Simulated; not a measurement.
SnP3: from a trial structure to a relaxed crystal

Theory: DFT PBE, scalar-relativistic, plane waves, PAW. Cutoff 420 eV, Γ-centred k mesh, Gaussian smearing, no spin polarisation in the final step.

SnP3 was placed on the A15 structure type (Pm-3n, No. 223), with Sn in place of Si, P in place of Cr, at a guessed volume.

```yaml
crystal:
  lattice:
    - [5.52183, 0.00000, 0.00000]
    - [0.00000, 5.52183, 0.00000]
    - [0.00000, 0.00000, 5.52183]
  atoms:
    - { symbol: Sn, position: [0.00000, 0.00000, 0.00000] }
    - { symbol: Sn, position: [0.50000, 0.50000, 0.50000] }
    - { symbol: P, position: [0.00000, 0.50000, 0.25000] }
    - { symbol: P, position: [0.00000, 0.50000, 0.75000] }
    - { symbol: P, position: [0.25000, 0.00000, 0.50000] }
    - { symbol: P, position: [0.75000, 0.00000, 0.50000] }
    - { symbol: P, position: [0.50000, 0.75000, 0.00000] }
    - { symbol: P, position: [0.50000, 0.25000, 0.00000] }
```

Cell and atoms relax at zero pressure; the relaxation can't lower the symmetry of the start. After a coarse first stage the cell is made exact in the group found at 0.06 Å.

Formation energies are uncorrected and refer to the elements' standard structures at the same level.

(1) Describe the relaxed structure.

(2) What are its volume, energy, density and gap?

Answers

(1) It keeps Pm-3n (No. 223). The result has the A15 structure. Conventional cell: a = 5.262 Å. Around Sn lie 12 P at 2.94 Å; P has 2 P at 2.63 Å, 4 Sn at 2.94 Å and 8 P at 3.22 Å.

```cif
data_structure
_symmetry_space_group_name_H-M 'Pm-3n'
_symmetry_Int_Tables_number 223
_cell_length_a 5.2615
_cell_length_b 5.2615
_cell_length_c 5.2615
_cell_angle_alpha 90.000
_cell_angle_beta 90.000
_cell_angle_gamma 90.000
_cell_volume 145.66
loop_
_atom_site_label
_atom_site_type_symbol
_atom_site_symmetry_multiplicity
_atom_site_Wyckoff_symbol
_atom_site_fract_x
_atom_site_fract_y
_atom_site_fract_z
_atom_site_occupancy
Sn1 Sn 2 a 0.00000 0.00000 0.00000 1
P1 P 6 c 0.00000 0.50000 0.25000 1
```

(2) The volume per atom is 18.21 Å³. The density is 4.83 g/cm³, the energy over the elements is 0.74 eV/atom and the gap on the 8×8×8 mesh is 0 eV (a metal).

The final run used a 8×8×8 mesh on its 8-atom cell and 0.10 eV smearing. For metals, differences of a few meV/atom aren't resolved. Symmetry constrained the relaxation, so the result can be a saddle point.

Run times: 5 timed runs behind this (inputs of 2 to 8 atoms) needed 3.6 to 37 s of wall time each (median 6.6 s), on one thread (processor not recorded). For example: PBE single point, 3.6 s; PBE cell relaxation (2 runs), 13 to 37 s each. Each time covers all that its run computed. The program was a development build.
